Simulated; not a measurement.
## Photoemission of the MXene Sc2C1 with OH ends

What would XPS and angle-resolved spectra of the MXene Sc2C1 with OH ends look like?

Calculated with an electronic-structure code; DFT, PBE, plane-wave PAW, default files, scalar-relativistic, in the first sound run; inputs show where later runs differ.

## Step 1: Starting point

The cell holds 28 atoms: 8 H, 8 O, 8 Sc and 4 C. Its edges and angles: a = 6.700 Å, b = 6.700 Å, c = 21.860 Å, α = 90.0°, β = 90.0°, γ = 120.0°. It derives from Sc2C1. How the cell was made: MXene sheet; termination: OH; lattice typed at the start. Regions: L1, 4 atoms (4 H); L2, 4 atoms (4 O); L3, 4 atoms (4 Sc); in, 8 atoms (4 C and 4 Sc); rest, 8 atoms (4 O and 4 H). Vacuum lies along c.

## Step 2: Relaxation

The cut or typed positions aren't at rest, and spectra shift with geometry, so the relaxation comes first.

Contents of input.yaml:

```yaml
crystal:
  lattice:
    - [6.7, 0.0, 0.0]
    - [-3.35, 5.8023702054, 0.0]
    - [0.0, 0.0, 21.86]
  atoms:
    - { symbol: H, position: [0.0, 0.0, 0.656907594] }
    - { symbol: H, position: [0.0, 0.5, 0.656907594] }
    - { symbol: H, position: [0.5, 0.0, 0.656907594] }
    - { symbol: H, position: [0.5, 0.5, 0.656907594] }
    - { symbol: O, position: [0.0, 0.0, 0.612076853] }
    - { symbol: O, position: [0.0, 0.5, 0.612076853] }
    - { symbol: O, position: [0.5, 0.0, 0.612076853] }
    - { symbol: O, position: [0.5, 0.5, 0.612076853] }
    - { symbol: Sc, position: [0.333333333, 0.666666667, 0.554894785] }
    - { symbol: Sc, position: [0.333333333, 0.166666667, 0.554894785] }
    - { symbol: Sc, position: [0.833333333, 0.666666667, 0.554894785] }
    - { symbol: Sc, position: [0.833333333, 0.166666667, 0.554894785] }
    - { symbol: C, position: [0.166666667, 0.333333333, 0.5] }
    - { symbol: C, position: [0.166666667, 0.833333333, 0.5] }
    - { symbol: C, position: [0.666666667, 0.333333333, 0.5] }
    - { symbol: C, position: [0.666666667, 0.833333333, 0.5] }
    - { symbol: Sc, position: [0.0, 0.0, 0.445105215] }
    - { symbol: Sc, position: [0.0, 0.5, 0.445105215] }
    - { symbol: Sc, position: [0.5, 0.0, 0.445105215] }
    - { symbol: Sc, position: [0.5, 0.5, 0.445105215] }
    - { symbol: O, position: [0.333333333, 0.666666667, 0.387923147] }
    - { symbol: O, position: [0.333333333, 0.166666667, 0.387923147] }
    - { symbol: O, position: [0.833333333, 0.666666667, 0.387923147] }
    - { symbol: O, position: [0.833333333, 0.166666667, 0.387923147] }
    - { symbol: H, position: [0.333333333, 0.666666667, 0.343092406] }
    - { symbol: H, position: [0.333333333, 0.166666667, 0.343092406] }
    - { symbol: H, position: [0.833333333, 0.666666667, 0.343092406] }
    - { symbol: H, position: [0.833333333, 0.166666667, 0.343092406] }
kpoints:
  mp_grid: { grid: [6, 6, 1] }
scf:
  occupations: { method: fermi_dirac, width: 0.05 }
  n_extra_bands: 20
hamiltonian:
  xc: pbe
  pseudopotentials: { kind: paw }
output:
  forces: true
  write_potential: true
  volumetric_format: []
relax:
  f_tol: 0.03
  max_steps: 45
  cell: { fix: [c, alpha, beta] }
```

Launch:

```sh
dft run input.yaml --threads 4 --pin off --max-ram 14336MiB --backend cpu --events-out ev --progress --plain --runs-dir out
```

Numbers of over 12 decimals in the logs are rounded to 6 here.

Output:

```text
scf.n_extra_bands = 20 over 80 filled bands (N_el = 160.0): the run solves 100 bands
Engine: dft, aarch64-unknown-linux-gnu
Pseudopotentials: kind: paw
Pseudopotential: H, paw, valence charge 1, recommended cutoff 420 eV (normal), H.paw
Pseudopotential: O, paw, valence charge 6, recommended cutoff 420 eV (normal), O.paw
Pseudopotential: Sc, paw, valence charge 11, recommended cutoff 420 eV (normal), Sc.paw
Pseudopotential: C, paw, valence charge 4, recommended cutoff 420 eV (normal), C.paw
Functional definition: PBE
  parameter kappa = 0.804
  parameter beta = 0.066725
  exchange = pbe_x(kappa = kappa, mu = beta*pi^2/3)
  correlation = pbe_c(beta = beta)
Crystal: 28 atoms, lattice volume = 849.827 Å³
Basis set: ecut = 420 eV, 16561 PW (Γ), exchange–correlation on 90×90×300 points (8 copies of the dense FFT grid, shifted against one another)
Bands: 100, of which v1, the nominal top of the filled ones, is band 80 counted from 1 (79 counted from 0)
Symmetry: 48 space group operations
Space group: P-3m1 (ITA 164), of the structure as read, at distance tolerance 9.5e-5 Å
k-points: 7 of 36
Non-local potential: H, projectors of the file, l = 0: 2, l = 1: 1
Non-local potential: O, projectors of the file, l = 0: 2, l = 1: 2, l = 2: 1
Non-local potential: Sc, projectors of the file, l = 0: 3, l = 1: 2, l = 2: 3, l = 3: 1
Non-local potential: C, projectors of the file, l = 0: 2, l = 1: 2, l = 2: 1
PAW form: soft (Blöchl's): semilocal exchange-correlation on the pseudo side does not see the compensation charge
PAW one-centre angular grid: H, 110 points (default); XC on 64 Gauss nodes
PAW one-centre angular grid: O, 110 points (default); XC on 64 Gauss nodes
PAW one-centre angular grid: Sc, 590 points (default); XC on 64 Gauss nodes
PAW one-centre angular grid: C, 110 points (default); XC on 64 Gauss nodes
Initial density: superposition of atomic densities (neutral atoms: chi_scale 0, normalization atom), corrected by the library's trained network
Initial wavefunctions: pseudopotential atomic-orbital guess
Functional: x = pbe(κ = 0.804, μ = 0.219515), c = pbe(β = 0.066725)
SCF iter   1: F=—  HF=-22778.841392 eV  |F-HF|=—  |Δ(HF+E_count)|=         —  Δρ=2.67e-3  dr2=1.44e-1  ethr=1.77e-3  ⟨swp⟩=15.4  Hψ=4087  notcnv=0  defer=12
preconditioner: auto → Resta (q_TF=auto, 2.065 Å⁻¹)  ε∞=2.6  [insulator: Δε(μ)=1.073 eV  Ē_g=9.869 eV  σ=0.050 eV  W_gap=1.00  n_scr=134 (ndim 8)  ℏωp=12.5 eV  f_vac=0.628  D(μ)=0.00/eV (n_scr^D=0)  ε∞_Penn≈2.6  vacuum switching on, ρ_ref=7.1e-3 e/Å³]
SCF iter   2: F=—  HF=-22778.816286 eV  |F-HF|=—  |Δ(HF+E_count)|=   2.51e-2  Δρ=1.52e-3  dr2=3.30e-2  ethr=9.01e-5  ⟨swp⟩=4.0  Hψ=1176  notcnv=0  defer=59
SCF iter   3: F=—  HF=-22778.812910 eV  |F-HF|=—  |Δ(HF+E_count)|=   3.38e-3  Δρ=1.11e-3  dr2=1.38e-2  ethr=2.06e-5  ⟨swp⟩=2.9  Hψ=1032  notcnv=0  defer=59
SCF iter   4: F=—  HF=-22778.810554 eV  |F-HF|=—  |Δ(HF+E_count)|=   2.36e-3  Δρ=2.39e-4  dr2=7.75e-4  ethr=8.62e-6  ⟨swp⟩=3.0  Hψ=1013  notcnv=0  defer=59
SCF iter   5: F=—  HF=-22778.810584 eV  |F-HF|=—  |Δ(HF+E_count)|=   3.00e-5  Δρ=1.30e-4  dr2=1.78e-4  ethr=4.84e-7  ⟨swp⟩=2.6  Hψ=946  notcnv=0  defer=59
SCF iter   6: F=—  HF=-22778.810574 eV  |F-HF|=—  |Δ(HF+E_count)|=   1.01e-5  Δρ=4.83e-5  dr2=1.65e-5  ethr=1.11e-7  ⟨swp⟩=2.0  Hψ=934  notcnv=0  defer=66
SCF iter   7: F=—  HF=-22778.810133 eV  |F-HF|=—  |Δ(HF+E_count)|=   4.41e-4  Δρ=8.29e-6  dr2=4.38e-7  ethr=1.03e-8  ⟨swp⟩=2.3  Hψ=972  notcnv=0  defer=71
SCF iter   8: F=-22778.810134 eV  HF=-22778.810134 eV  |F-HF|=2.71e-8  |Δ(HF+E_count)|=   8.18e-7  Δρ=1.72e-6  dr2=1.83e-8  ethr=6.25e-11  ⟨swp⟩=10.0  Hψ=4511  notcnv=0
SCF 1 converged in 8 iterations: F = -22778.810134 eV  dr2 = 1.83e-8
  greatest PAW one-centre occupation: 0.998 electrons in one spin orbital (limit 2), on the Sc atom at site 19 (counted from 0), in its partial waves of l = 0
relax step   1: F+E_penalty+E_count = -22778.81013427 eV  Δ(F+E_penalty+E_count) = +0.000e0 eV  max|allowed force component| = 1.276e0 eV/Å  Δτ_max = 0.0000 Å  P = -0.392 GPa  Ω = 849.827 Å³  fix = [c, alpha, beta]  reactions: c +0.746 GPa  (8 SCF iters, dr2 threshold 1.00e-7 eV, accepted)
Crystal: 28 atoms, lattice volume = 795.766 Å³
Basis set: ecut = 420 eV, 15565 PW (Γ), exchange–correlation on 90×90×300 points (8 copies of the dense FFT grid, shifted against one another)
Initial density: handed on by an earlier stage of this run
Initial wavefunctions: those handed on with the density
iter 1 solved again at ethr=2.21e-3 eV; its pass at ethr=3.10e-3 eV (dr2=3.53e0 eV) is discarded
SCF iter   1: F=—  HF=-22778.715943 eV  |F-HF|=—  |Δ(HF+E_count)|=         —  Δρ=2.80e-2  dr2=3.55e0  ethr=2.21e-3  ⟨swp⟩=2.0  Hψ=3900  notcnv=0
preconditioner: auto → LDOS  [metal: Δε(μ)=0.019 eV  Ē_g=7.419 eV  σ=0.050 eV  W_gap=0.10  n_scr=122 (ndim 8)  ℏωp=11.8 eV  f_vac=0.596  D(μ)=6.21/eV (n_scr^D=26)  β→1.0]
SCF iter   2: F=—  HF=-22778.397859 eV  |F-HF|=—  |Δ(HF+E_count)|=   3.18e-1  Δρ=7.87e-3  dr2=5.79e-1  ethr=2.21e-3  ⟨swp⟩=3.7  Hψ=1691  notcnv=0  defer=23
SCF iter   3: F=—  HF=-22778.280350 eV  |F-HF|=—  |Δ(HF+E_count)|=   1.18e-1  Δρ=4.54e-3  dr2=3.13e-1  ethr=3.62e-4  ⟨swp⟩=3.3  Hψ=1171  notcnv=0  defer=54
SCF iter   4: F=—  HF=-22778.226327 eV  |F-HF|=—  |Δ(HF+E_count)|=   5.40e-2  Δρ=8.43e-4  dr2=3.69e-3  ethr=1.96e-4  ⟨swp⟩=2.1  Hψ=1027  notcnv=0  defer=56
SCF iter   5: F=—  HF=-22778.227701 eV  |F-HF|=—  |Δ(HF+E_count)|=   1.37e-3  Δρ=3.07e-4  dr2=7.59e-4  ethr=2.30e-6  ⟨swp⟩=2.4  Hψ=1100  notcnv=0  defer=56
SCF iter   6: F=—  HF=-22778.227455 eV  |F-HF|=—  |Δ(HF+E_count)|=   2.46e-4  Δρ=6.70e-5  dr2=7.19e-5  ethr=4.74e-7  ⟨swp⟩=2.0  Hψ=1088  notcnv=0  defer=56
SCF iter   7: F=—  HF=-22778.227457 eV  |F-HF|=—  |Δ(HF+E_count)|=   1.64e-6  Δρ=2.40e-5  dr2=6.55e-6  ethr=4.49e-8  ⟨swp⟩=2.4  Hψ=1033  notcnv=0  defer=56
SCF iter   8: F=—  HF=-22778.227464 eV  |F-HF|=—  |Δ(HF+E_count)|=   7.09e-6  Δρ=6.75e-6  dr2=3.16e-6  ethr=1.75e-9  ⟨swp⟩=10.1  Hψ=4931  notcnv=0
SCF iter   9: F=-22778.227464 eV  HF=-22778.227465 eV  |F-HF|=9.00e-7  |Δ(HF+E_count)|=   1.36e-6  Δρ=3.04e-6  dr2=1.57e-6  ethr=1.75e-9  ⟨swp⟩=9.4  Hψ=4306  notcnv=0
SCF 2 converged in 9 iterations: F = -22778.227464 eV  dr2 = 1.57e-6
relax step   2: F+E_penalty+E_count = -22778.22746406 eV  Δ(F+E_penalty+E_count) = +5.827e-1 eV  max|allowed force component| = 1.512e0 eV/Å  Δτ_max = 0.1922 Å  P = -0.844 GPa  Ω = 795.766 Å³  energy of the carried Pulay correction = +6.011e-2 eV  fix = [c, alpha, beta]  (9 SCF iters, dr2 threshold 2.80e-6 eV, rejected (line search))
Crystal: 28 atoms, lattice volume = 828.919 Å³
[...]
SCF iter   2: F=—  HF=-22779.194369 eV  |F-HF|=—  |Δ(HF+E_count)|=   2.03e-4  Δρ=5.71e-5  dr2=5.14e-6  ethr=9.97e-9  ⟨swp⟩=2.4  Hψ=1098  notcnv=0  defer=1
SCF iter   3: F=—  HF=-22779.194048 eV  |F-HF|=—  |Δ(HF+E_count)|=   3.21e-4  Δρ=2.50e-5  dr2=8.70e-7  ethr=3.21e-9  ⟨swp⟩=2.0  Hψ=1010  notcnv=0  defer=1
SCF iter   4: F=—  HF=-22779.194050 eV  |F-HF|=—  |Δ(HF+E_count)|=   1.98e-6  Δρ=2.87e-6  dr2=8.39e-8  ethr=5.44e-10  ⟨swp⟩=2.0  Hψ=1012  notcnv=0  defer=1
SCF iter   5: F=—  HF=-22779.194050 eV  |F-HF|=—  |Δ(HF+E_count)|=   8.40e-9  Δρ=1.11e-6  dr2=3.54e-9  ethr=5.25e-11  ⟨swp⟩=2.0  Hψ=954  notcnv=0  defer=1
SCF iter   6: F=-22779.194050 eV  HF=-22779.194050 eV  |F-HF|=1.24e-10  |Δ(HF+E_count)|=   6.36e-9  Δρ=1.98e-7  dr2=1.95e-10  ethr=1.00e-12  ⟨swp⟩=25.3  Hψ=4721  notcnv=0
SCF 6 converged in 6 iterations: F = -22779.194050 eV  dr2 = 1.95e-10
relax step   6: F+E_penalty+E_count = -22779.19404982 eV  Δ(F+E_penalty+E_count) = +2.274e-2 eV  max|allowed force component| = 4.319e-3 eV/Å  Δτ_max = 0.0000 Å  P = -0.033 GPa  Ω = 826.780 Å³  fix = [c, alpha, beta]  reactions: c -0.015 GPa  stress off target by 4.19e-2 GPa on what of the cell is left free  SCF on the basis re-selected at this cell (its energy is not comparable with the rows above)  (6 SCF iters)
basis re-selected at this cell: Δ(F+E_penalty+E_count) = +2.274e-2 eV, ΔP = -0.041 GPa vs the last step (what re-selecting the basis moved, of the pressure what is left beyond the Pulay correction that the steps carried, after the strain that the cell walked since its last selection, with what the two solves' SCF thresholds leave and, on support functions, any second-order correction that the steps lacked; it is no m [...]
WARN: The output density's exchange-correlation potential varies sharply where the density is thin. Do not read a vacuum level from v_tot or v_xc, or from such a field of the output density. On a cell that repeats whose density bears no net charge and no dipole along the vacuum's axis use v_es (v_loc + v_h of the components); under efield.dipole_correction with no amplitude use v_es + v_field, which holds any externa [...]
SCF converged after 6 iterations
Free energy (F): -22779.194050 eV
Harris-Foulkes:  -22779.194050 eV  (|F-HF|=1.24e-10)
Internal energy: -22779.193210 eV  (E = F + TS)
E sigma→0 (E₀):  -22779.193630 eV
Entropy (-TS):   -0.000840 eV (-0.030 meV/atom)
Fermi energy:    2.257659 eV
--- Per-component energies (eV) ---
  E_band       = -2458.219795
  E_kinetic    = 3971.905973
  E_local      = -120022.290641  (includes V_loc(G=0)·N_el)
  E_nonlocal   = 1147.663459
  E_hartree    = 57906.868361
  E_xc         = -1700.623656
  E_vxc        = -2132.531449  (∫ρ·V_xc dr)
  E_paw        = -9304.279569  (= ΣΔE_a)
  E_vpaw       = -1236.715434  (= ΣTr[D̂ρ^β])
  E_aug_tail   = 0.009592  (compensation charges beyond the density's cutoff)
  E_ewald      = 45221.553271
  E_smearing   = -0.000840  (= −TS)
  E_closure    = 0.000000  (closes the sum)
  Σ components = -22779.194050   (vs F -22779.194050, Δ=0.00e0)
--- Forces (eV/Å), atoms counted from 1 ---
  atom   1  H      0.00000000    -0.00000000    -0.00431929
  atom   2  H      0.00000000    -0.00000000    -0.00431929
  atom   3  H      0.00000000    -0.00000000    -0.00431929
  atom   4  H     -0.00000000    -0.00000000    -0.00431929
  atom   5  O     -0.00000000     0.00000000     0.00155597
  atom   6  O     -0.00000000     0.00000000     0.00155597
  atom   7  O      0.00000000     0.00000000     0.00155597
  atom   8  O      0.00000000     0.00000000     0.00155597
  atom   9  Sc    -0.00000000    -0.00000000     0.00099900
  atom  10  Sc    -0.00000000    -0.00000000     0.00099900
  atom  11  Sc    -0.00000000    -0.00000000     0.00099900
  atom  12  Sc     0.00000000    -0.00000000     0.00099900
  atom  13  C     -0.00000000     0.00000000     0.00000000
  atom  14  C     -0.00000000    -0.00000000     0.00000000
  atom  15  C      0.00000000    -0.00000000    -0.00000000
  atom  16  C     -0.00000000     0.00000000    -0.00000000
  atom  17  Sc    -0.00000000     0.00000000    -0.00099900
  atom  18  Sc     0.00000000     0.00000000    -0.00099900
  atom  19  Sc    -0.00000000     0.00000000    -0.00099900
  atom  20  Sc    -0.00000000     0.00000000    -0.00099900
  atom  21  O     -0.00000000    -0.00000000    -0.00155597
  atom  22  O     -0.00000000    -0.00000000    -0.00155597
  atom  23  O      0.00000000    -0.00000000    -0.00155597
  atom  24  O     -0.00000000    -0.00000000    -0.00155597
  atom  25  H     -0.00000000     0.00000000     0.00431929
  atom  26  H      0.00000000     0.00000000     0.00431929
  atom  27  H      0.00000000     0.00000000     0.00431929
  atom  28  H     -0.00000000     0.00000000     0.00431929
  max |Σ_I F_I| component: 2.72e-17 eV/Å
--- Stress (GPa, compression-positive) ---
       -0.041899       0.000000       0.000000
       -0.000000      -0.041899       0.000000
        0.000000       0.000000      -0.015435
  P = ⅓ Tr σ = -0.0331 GPa (-0.331 kbar)
--- Band table (eV; the first three rows and the last of 7) ---
  k-point 0: bands = [... 76 lower, 1.5840, 1.5840, 2.0008, 2.0008, 2.4590, 2.6153, 2.7913, 2.7913, ... 16 higher]
  k-point 1: bands = [... 76 lower, 1.3146, 1.5905, 1.6923, 1.9393, 2.6214, 2.7013, 2.8810, 3.1359, ... 16 higher]
  k-point 2: bands = [... 76 lower, 1.0120, 1.1035, 1.6189, 1.8074, 2.9637, 2.9956, 3.1323, 3.8033, ... 16 higher]
  k-point 6: bands = [... 76 lower, 1.0284, 1.2948, 1.2948, 1.2948, 3.7098, 3.7098, 3.7098, 3.8735, ... 16 higher]
--- Relaxed structure (5 steps of the walk, 4 accepted, 1 SCFs on fresh bases) ---
  F+E_penalty+E_count = -22779.19404982 eV   max|allowed force component| = 4.319e-3 eV/Å   (the final SCF, on the basis selected at the relaxed cell)
  cell:  # Å, volume = 826.7800 Å³
    - [6.608526, 0, 0]
    - [-3.304263, 5.723151, 0]
    - [0, 0, 21.86]
  atoms:
    - { symbol: H, position: [3.684222238286126e-17, -1.3712576045120306e-17, 0.658547] }
    - { symbol: H, position: [2.7755575615628914e-17, 0.500000, 0.658547] }
    - { symbol: H, position: [0.500000, -1.3712576045120306e-17, 0.658547] }
    - { symbol: H, position: [0.500000, 0.500000, 0.658547] }
    - { symbol: O, position: [3.684222238286126e-17, -1.3712576045120306e-17, 0.614284] }
    - { symbol: O, position: [2.7755575615628914e-17, 0.500000, 0.614284] }
    - { symbol: O, position: [0.500000, -1.3712576045120306e-17, 0.614284] }
    - { symbol: O, position: [0.500000, 0.500000, 0.614284] }
    - { symbol: Sc, position: [0.333333, 0.666667, 0.557761] }
    - { symbol: Sc, position: [0.333333, 0.166667, 0.557761] }
    - { symbol: Sc, position: [0.833333, 0.666667, 0.557761] }
    - { symbol: Sc, position: [0.833333, 0.166667, 0.557761] }
    - { symbol: C, position: [0.166667, 0.333333, 0.500000] }
    - { symbol: C, position: [0.166667, 0.833333, 0.500000] }
    - { symbol: C, position: [0.666667, 0.333333, 0.500000] }
    - { symbol: C, position: [0.666667, 0.833333, 0.500000] }
    - { symbol: Sc, position: [3.684222238286126e-17, -1.3712576045120306e-17, 0.442239] }
    - { symbol: Sc, position: [2.7755575615628914e-17, 0.500000, 0.442239] }
    - { symbol: Sc, position: [0.500000, -1.3712576045120306e-17, 0.442239] }
    - { symbol: Sc, position: [0.500000, 0.500000, 0.442239] }
    - { symbol: O, position: [0.333333, 0.666667, 0.385716] }
    - { symbol: O, position: [0.333333, 0.166667, 0.385716] }
    - { symbol: O, position: [0.833333, 0.666667, 0.385716] }
    - { symbol: O, position: [0.833333, 0.166667, 0.385716] }
    - { symbol: H, position: [0.333333, 0.666667, 0.341453] }
    - { symbol: H, position: [0.333333, 0.166667, 0.341453] }
    - { symbol: H, position: [0.833333, 0.666667, 0.341453] }
    - { symbol: H, position: [0.833333, 0.166667, 0.341453] }
```

The job ended after 50 s (4 threads of Arm Neoverse V2, shared host; peak memory 2.4 GiB; 3.2 min of CPU time).

Step by step:

| step | energy less that of the first step (eV) | largest force component (eV/Å) | pressure (GPa) | volume (Å³) |
| --- | --- | --- | --- | --- |
| 1 | 0.0000 | 1.2762 | -0.39 | 849.83 |
| 2 | 0.5827 | 1.5121 | -0.84 | 795.77 |
| 3 | -0.3942 | 0.2104 | -0.26 | 828.92 |
| 4 | -0.4043 | 0.0500 | -0.10 | 828.14 |
| 5 | -0.4067 | 0.0055 | 0.01 | 826.78 |
| 6* | -0.3839 | 0.0043 | -0.03 | 826.78 |

Relaxation steps marked * repeat the geometry before them on a plane-wave basis chosen anew for their cell, so energy and pressure can jump there. Relaxation step 2 was tried and not accepted.

The run keeps the 48 symmetry operations that it works with, so distortions that break them were not tested.

| cell as run | before | after | change |
| --- | --- | --- | --- |
| a (Å) | 6.700 | 6.609 | -1.4 % |
| b (Å) | 6.700 | 6.609 | -1.4 % |

The atoms that moved most (Å, along periodic axes as changes of fractional coordinates times the final cell, across vacuum about the mean position):

| atom | dx | dy | dz | length |
| --- | --- | --- | --- | --- |
| Sc20 | 0.000 | 0.000 | -0.063 | 0.063 |
| Sc19 | 0.000 | 0.000 | -0.063 | 0.063 |
| Sc18 | 0.000 | 0.000 | -0.063 | 0.063 |
| Sc17 | 0.000 | 0.000 | -0.063 | 0.063 |
| Sc12 | 0.000 | 0.000 | 0.063 | 0.063 |
| Sc11 | 0.000 | 0.000 | 0.063 | 0.063 |
| Sc10 | 0.000 | 0.000 | 0.063 | 0.063 |
| Sc9 | 0.000 | 0.000 | 0.063 | 0.063 |

Final coordinates:

```cif
data_structure
_symmetry_space_group_name_H-M 'P 1'
_symmetry_Int_Tables_number 1
_cell_length_a 6.6085
_cell_length_b 6.6085
_cell_length_c 21.8600
_cell_angle_alpha 90.000
_cell_angle_beta 90.000
_cell_angle_gamma 120.000
_cell_volume 826.78
loop_
_atom_site_label
_atom_site_type_symbol
_atom_site_fract_x
_atom_site_fract_y
_atom_site_fract_z
_atom_site_occupancy
H1 H 0.00000 0.00000 0.65855 1
H2 H 0.00000 0.50000 0.65855 1
H3 H 0.50000 0.00000 0.65855 1
H4 H 0.50000 0.50000 0.65855 1
O5 O 0.00000 0.00000 0.61428 1
O6 O 0.00000 0.50000 0.61428 1
O7 O 0.50000 0.00000 0.61428 1
O8 O 0.50000 0.50000 0.61428 1
Sc9 Sc 0.33333 0.66667 0.55776 1
Sc10 Sc 0.33333 0.16667 0.55776 1
Sc11 Sc 0.83333 0.66667 0.55776 1
Sc12 Sc 0.83333 0.16667 0.55776 1
C13 C 0.16667 0.33333 0.50000 1
C14 C 0.16667 0.83333 0.50000 1
C15 C 0.66667 0.33333 0.50000 1
C16 C 0.66667 0.83333 0.50000 1
Sc17 Sc 0.00000 0.00000 0.44224 1
Sc18 Sc 0.00000 0.50000 0.44224 1
Sc19 Sc 0.50000 0.00000 0.44224 1
Sc20 Sc 0.50000 0.50000 0.44224 1
O21 O 0.33333 0.66667 0.38572 1
O22 O 0.33333 0.16667 0.38572 1
O23 O 0.83333 0.66667 0.38572 1
O24 O 0.83333 0.16667 0.38572 1
H25 H 0.33333 0.66667 0.34145 1
H26 H 0.33333 0.16667 0.34145 1
H27 H 0.83333 0.66667 0.34145 1
H28 H 0.83333 0.16667 0.34145 1
```

Numbers from this step:

```
free energy                                                         : -22779.1940 eV
energy at zero smearing                                             : -22779.1936 eV
smearing term TS                                                    : 8.40e-4 eV
Fermi energy                                                        : 2.258 eV
symmetry operations                                                 : 48
pressure                                                            : -0.03308 GPa
gap on the k-mesh                                                   : 0.4582 eV
ionisation potential, upper face                                    : 1.586 eV
upper vacuum level less the lowest empty level (Kohn–Sham affinity) : 1.128 eV
ionisation potential, lower face                                    : 1.586 eV
```

The relaxation ends with a largest force component of 0.0043 eV/Å.

(Part 1 of 4 ends here.)

[Logs are printed without paths, hosts, clocks, repeated set-up lines and the standing remarks that a program may print on its own settings, such as how far it seeks lower states.]

[Hosts, paths, dates, database ids (printed as entryN), source tags and the programs' standing remarks are cut or masked in the printed files.]

[Maps of the electrostatic potential energy from the program leave out the sawtooth potential of an applied field or a dipole correction, so their vacuum need not be flat; work functions include it.]
